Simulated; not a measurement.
# Ti2CS, relaxed

Aim: in Ti2CS, a strained cell with displaced atoms, relax cell and atoms at 20 GPa, then read levels, charges and fields where it ends.

All numbers below are computed with an electronic-structure code (DFT, r2SCAN, collinear spin, plane waves, PAW).

Cell: a = 3.235 Å, b = 3.317 Å, c = 11.767 Å, α = 86.31°, β = 87.67°, γ = 60.16°. First neighbours, in Å: Ti1: 3 C at 2.15 to 2.32, 3 S at 2.56 to 2.68; Ti2: 3 C at 2.15 to 2.29, 3 S at 2.51 to 2.69; Ti3: 3 C at 2.15 to 2.29, 3 S at 2.53 to 2.65; Ti4: 3 C at 2.20 to 2.27, 3 S at 2.49 to 2.72; C5: 6 Ti at 2.15 to 2.32; C6: 6 Ti at 2.15 to 2.29; S7: 6 Ti at 2.53 to 2.68; S8: 6 Ti at 2.49 to 2.72.

Coordinates:

```xyz
8
Lattice="1.6018 2.8103 0.0670 -1.6825 2.8569 0.1077 -0.1419 0.3518 11.7613" Properties=species:S:1:pos:R:3 pbc="T T T"
Ti   -0.0534    1.9113    1.2216
Ti   -0.0570    3.9848    7.1887
Ti   -0.0900    1.9745    4.7569
Ti   -0.2072    4.1358   10.7145
C    -0.0851    5.5895    0.2016
C    -1.6990    3.0096    6.0046
S    -0.0857    3.8543    3.0655
S    -0.0964    2.1354    8.8805
```

The first density is read from a saved solution for the starting cell.

The structure above is the start of the run; the results belong to its end.

```
                                                 quantity                                                                       value
                                                    moves                                                                           5
                                             largest move                                                                0.07 Å (Ti4)
                     space group (0.01 Å), before / after                                                               P1 / P6_3/mmc
                                                     cell  a = 3.104 Å, b = 3.104 Å, c = 10.940 Å, α = 90.00°, β = 90.00°, γ = 60.00°
                                                   volume                                                     11.41 Å³/atom (-16.5 %)
                                      pressure at the end                                                                   20.00 GPa
                                                character                                                                       metal
density of states, mean within 0.25 eV of the Fermi level                                                        0.59 per eV per cell
                                                  moments                                                                        none
```

**Reading.** The volume shrank by 16.5 %, and the largest move of an atom is 0.07 Å apart from the change of the cell. Within 0.01 Å the space group went from P1 to P6_3/mmc. It is a metal; within 0.25 eV of the Fermi level the density of states averages 0.59 per eV per cell, mostly Ti d (91 %). No moment forms.

Limits of this run: an input typed no starting moments; the k mesh is coarse for a cell without a gap.

Which input would start the first run of this session?

One input that does so (others would too):

input.yaml

```yaml
crystal:
  lattice:
    - [1.601752, 2.810292, 0.066993]
    - [-1.682478, 2.856899, 0.107654]
    - [-0.14187, 0.351813, 11.761251]
  atoms:
    - { symbol: Ti, position: [0.327233, 0.334943, 0.098939] }
    - { symbol: Ti, position: [0.690991, 0.641021, 0.601418] }
    - { symbol: Ti, position: [0.321404, 0.325756, 0.399639] }
    - { symbol: Ti, position: [0.666157, 0.681401, 0.900966] }
    - { symbol: C, position: [0.984552, 0.987682, 0.00249] }
    - { symbol: C, position: [0.012489, 0.979419, 0.501505] }
    - { symbol: S, position: [0.665614, 0.663468, 0.25078] }
    - { symbol: S, position: [0.34148, 0.319158, 0.750196] }
kpoints:
  mp_grid: { grid: [6, 6, 2], shift: [0.0, 0.0, 0.0] }
magnetization:
  spin_polarized: true
scf:
  occupations: { method: gaussian, width: 0.1337 }
  lower_state_search: "off"
hamiltonian:
  pseudopotentials: { kind: paw }
  xc: r2scan
basis:
  ecutwfc: 500
  fft_grid_basis: typed
relax:
  max_steps: 60
  cell: { p_target: 20.0 }
output:
  forces: true
  stress: true
  eigenvalues: true
  populations: true
  elf: true
  write_potential: true
  volumetric_format: npy
  dos:
    e_range: [-12, 8]
    de: 0.05
    projected: { site_lists: { C: [C], S: [S], Ti: [Ti] } }
  bader: false
checkpoint:
  read: saved_state
```

The run is started by

```bash
$ dft run input.yaml --threads 2 --pin off --max-ram 4096MiB --backend cpu --events-out ev --progress --plain --runs-dir out
```

Run time: the run behind this (8 atoms in its input) took 4 min (wall time) on 2 threads of Arm Neoverse V1, with a peak memory of 0.76 GiB. The host was shared, and the program was a development build.
